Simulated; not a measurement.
An input and the part of its output that reports the observables at the nuclei.

The cell is an entry of the Crystallography Open Database (COD), relaxed with PBE at fixed cell and then changed (z compressed by 3 %, ions relaxed).

```yaml
crystal:
  lattice:
    - [-2.7555, 2.7555, 3.78106]
    - [2.7555, -2.7555, 3.78106]
    - [2.7555, 2.7555, -3.78106]
  atoms:
    - { symbol: Sr, position: [0.75, 0.25, 0.5] }
    - { symbol: Sr, position: [0.25, 0.75, 0.5] }
    - { symbol: Ti, position: [0.0, 0.0, 0.0] }
    - { symbol: Ti, position: [0.5, 0.5, 0.0] }
    - { symbol: O, position: [0.25, 0.25, 0.0] }
    - { symbol: O, position: [0.75, 0.75, 0.0] }
    - { symbol: O, position: [0.7283236542, 0.2283236542, 0.9566473085] }
    - { symbol: O, position: [0.2283236542, 0.2716763458, 0.5] }
    - { symbol: O, position: [0.2716763458, 0.7716763458, 0.0433526915] }
    - { symbol: O, position: [0.7716763458, 0.7283236542, 0.5] }
kpoints:
  mp_grid: { grid: [8, 8, 8] }
scf:
  occupations: { method: fermi_dirac, width: 0.02 }
hamiltonian:
  xc: pbe
  pseudopotentials: { kind: paw }
output:
  forces: true
  stress: true
  populations: true
  efg:
    quadrupole_moments_barn: { Sr: 0.305, Ti: 0.247, O: -0.02558 }
    contact_densities: true
relax:
  f_tol: 0.02
  max_steps: 60
```

```sh
dft run input.yaml --threads 4 --pin off --max-ram 8192MiB --backend cpu --events-out ev --progress --plain --runs-dir out
```

The run relaxes the ions first, and the block belongs to the relaxed positions.

Of the output, the block on the nuclei alone is shown; the set-up, the SCF iterations, energies, forces and stress are cut.

```
--- PAW observables at the nuclei: V_zz in 10²¹ V/m², potentials from the cell's mean, atoms counted from 1 ---
  atom   1  Sr V_zz =    -1.318211   η = 0.0000   by run symmetry: allowed   C_q = -9.7216 MHz
            electrostatic potential = -5513.312843 V   contact ρ = 401062.583143 e/Å³
  atom   2  Sr V_zz =    -1.318211   η = 0.0000   by run symmetry: allowed   C_q = -9.7216 MHz
            electrostatic potential = -5513.312843 V   contact ρ = 401062.583143 e/Å³
  atom   3  Ti V_zz =    -3.516884   η = 0.0000   by run symmetry: allowed   C_q = -21.0044 MHz
            electrostatic potential = -2530.026452 V   contact ρ = 56793.067387 e/Å³
  atom   4  Ti V_zz =    -3.516884   η = 0.0000   by run symmetry: allowed   C_q = -21.0044 MHz
            electrostatic potential = -2530.026452 V   contact ρ = 56793.067387 e/Å³
  atom   5  O  V_zz =    +0.007906   η = 0.0000   by run symmetry: allowed   C_q = -0.0049 MHz
            electrostatic potential = -627.273484 V   contact ρ = 2157.156373 e/Å³
  atom   6  O  V_zz =    +0.007906   η = 0.0000   by run symmetry: allowed   C_q = -0.0049 MHz
            electrostatic potential = -627.273484 V   contact ρ = 2157.156373 e/Å³
  atom   7  O  V_zz =    +1.497415   η = 0.6814   by run symmetry: allowed   C_q = -0.9262 MHz
            electrostatic potential = -627.308202 V   contact ρ = 2156.938176 e/Å³
  atom   8  O  V_zz =    +1.497415   η = 0.6814   by run symmetry: allowed   C_q = -0.9262 MHz
            electrostatic potential = -627.308202 V   contact ρ = 2156.938176 e/Å³
  atom   9  O  V_zz =    +1.497415   η = 0.6814   by run symmetry: allowed   C_q = -0.9262 MHz
            electrostatic potential = -627.308202 V   contact ρ = 2156.938176 e/Å³
  atom  10  O  V_zz =    +1.497415   η = 0.6814   by run symmetry: allowed   C_q = -0.9262 MHz
            electrostatic potential = -627.308202 V   contact ρ = 2156.938176 e/Å³
```

The relaxation (3 steps) took 5.7 s of wall time (19 s of CPU time) and 0.73 GiB at its peak, on 4 threads of AMD EPYC 9R45 (Zen 5) (x86_64; 16 cores open to the job, memory cap 8.0 GiB, no GPU), a shared host with a load of 0.4 a core.

Without spin–orbit coupling (the program notes it for Sr) the gradients can shift by some per cent, and by up to a factor of two, as the program warns. At this changed cell the PBE pressure is 12 GPa.
